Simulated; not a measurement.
## La on a Os site + Os on a La site in LaOs2

Computed with a plane-wave PAW code (scalar-relativistic, PAW set soft_2): PBEsol, no spin polarisation, 420 eV cutoff, k-mesh 3×3×3.

The relaxed host crystal (no gap at this level of theory):

```cif
data_structure
_symmetry_space_group_name_H-M 'P 1'
_symmetry_Int_Tables_number 1
_cell_length_a 5.4164
_cell_length_b 5.4164
_cell_length_c 5.4164
_cell_angle_alpha 60.000
_cell_angle_beta 60.000
_cell_angle_gamma 60.000
_cell_volume 112.36
loop_
_atom_site_label
_atom_site_type_symbol
_atom_site_fract_x
_atom_site_fract_y
_atom_site_fract_z
_atom_site_occupancy
La1 La 0.75000 0.75000 0.75000 1
La2 La 0.50000 0.50000 0.50000 1
Os1 Os 0.12500 0.12500 0.12500 1
Os2 Os 0.62500 0.12500 0.12500 1
Os3 Os 0.12500 0.62500 0.12500 1
Os4 Os 0.12500 0.12500 0.62500 1
```

Supercell of 24 atoms, rows of the matrix [[1,-1,1],[-1,1,1],[-1,-1,1]] times the cell vectors; La on a Os site at (0.125, 0.125, 0.125); Os on a La site at (0.750, -1.250, 0.750) in fractions of the cell above. Atoms are relaxed at the host's cell, from a start shaken by 0.03 Å near the defect.

Distances from the La atom (Å), by shell of the perfect crystal:

| shell | perfect crystal | relaxed, charge 0 |
| --- | --- | --- |
| 6 Os | 2.71 | 2.88 (2.84 to 2.93) |
| 6 La | 3.18 | 3.24 (3.23 to 3.25) |

```
charge  gap of the cell on the mesh (eV)
     0                              0.00
```

No formation energy is given, since most atoms moved, so the host may distort by itself.

Relaxed cell at charge 0:

```
LaOs2 La_Os+Os_La charge 0
1.0
     0.0000    7.6599    0.0000
     7.6599    0.0000    0.0000
     0.0000    0.0000   -7.6599
Os La
16 8
Direct
  0.7587 0.2570 0.7456
  0.6252 0.1255 0.4037
  0.0936 0.1267 0.8729
  0.6259 0.5946 0.8734
  0.3867 0.6349 0.1131
  0.8679 0.1386 0.1160
  0.3823 0.1381 0.6302
  0.8544 0.6081 0.6450
  0.1339 0.8875 0.1124
  0.6375 0.3688 0.1159
  0.1075 0.3552 0.6446
  0.6372 0.8831 0.6300
  0.3857 0.8859 0.3638
  0.8539 0.3542 0.3911
  0.3822 0.3685 0.8604
  0.8676 0.8829 0.8602
  0.2537 0.7541 0.7578
  0.7415 0.7543 0.2451
  0.2538 0.2419 0.2452
  0.5131 0.0139 0.9850
  0.0012 0.5018 0.9923
  0.5077 0.5007 0.4984
  0.0005 0.0078 0.4981
  0.1161 0.6167 0.3827
```

Caveats: most atoms moved far, the host may distort by itself; small supercell, so energies and levels can be off by tenths of an eV; one random start near the defect, so other minima are possible.

Wall time of the runs, where recorded: PBEsol single point (24 atoms), 7.8 s; PBEsol cell relaxation (6 atoms), 12 s; PBEsol relaxation (24 atoms), 7 min. They ran on 8 threads of Arm Neoverse V1. Launch command: `dft run input.yaml --threads 8 --pin off --max-ram 14336MiB --backend cpu --events-out ev --progress --plain --runs-dir out`. The times give a sense of scale, and aren't a controlled comparison. The machines were shared, and the program was a development build.
